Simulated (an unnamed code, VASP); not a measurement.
## Al: VASP beside the unnamed code

```
Al
1.0
     5.72757    0.00000    0.00000
     0.00000    5.72757    0.00000
     0.00000    0.00000   17.07500
Al
16
Direct
  0.25000 0.25000 0.05857
  0.75000 0.25000 0.05857
  0.25000 0.75000 0.05857
  0.75000 0.75000 0.05857
  0.00000 0.00000 0.17268
  0.50000 0.00000 0.17268
  0.00000 0.50000 0.17268
  0.50000 0.50000 0.17268
  0.25000 0.25000 0.29369
  0.75000 0.25000 0.29369
  0.25000 0.75000 0.29369
  0.75000 0.75000 0.29369
  0.00000 0.00000 0.40748
  0.50000 0.00000 0.40748
  0.00000 0.50000 0.40748
  0.50000 0.50000 0.40748
```

Alike in both runs: functional PBEsol; k mesh 3 × 3 × 1; occupations fermi-dirac, width 0.15 eV; no spin polarisation.

The unnamed code relaxed the structure, and its values are those at the end. VASP's run is a single point on that final structure, the one shown.

|  | VASP | unnamed code |
| --- | --- | --- |
| version | VASP 6.6.1 | unnamed code |
| potentials or method | VASP PAW PBE potentials, release 64 (Al) | scalar-relativistic, plane waves, PAW |
| plane-wave cutoff (eV) | 520 | 420 |
| valence electrons in the cell | 48 | 48 |

The unnamed code gave:

| Item | Value |
| --- | --- |
| rms of the force components (eV/Å) | 0.038 |

**Question.** Estimate VASP's values.

**Answer.** rms of the force components (eV/Å): 0.040.

The unnamed code warned: «symmetry_narrowed_by_constraints».

Caveats: the k mesh is coarse (spacing up to 0.37 Å⁻¹), so the values aren't converged; the PAW data sets were made with another functional, which shifts forces and pressure a little (VASP).

Time and hardware:

- unnamed code: 12 s of wall time on 1 thread of an Arm Neoverse V1, started by `dft run input.yaml --threads 1 --pin off --max-ram 3072MiB --backend cpu --events-out ev --progress --plain --runs-dir out`.

Each time is that of a single run on a shared host, so it is rough. The unnamed code's time covers its whole relaxation, of 2 steps. The unnamed code was a development build.
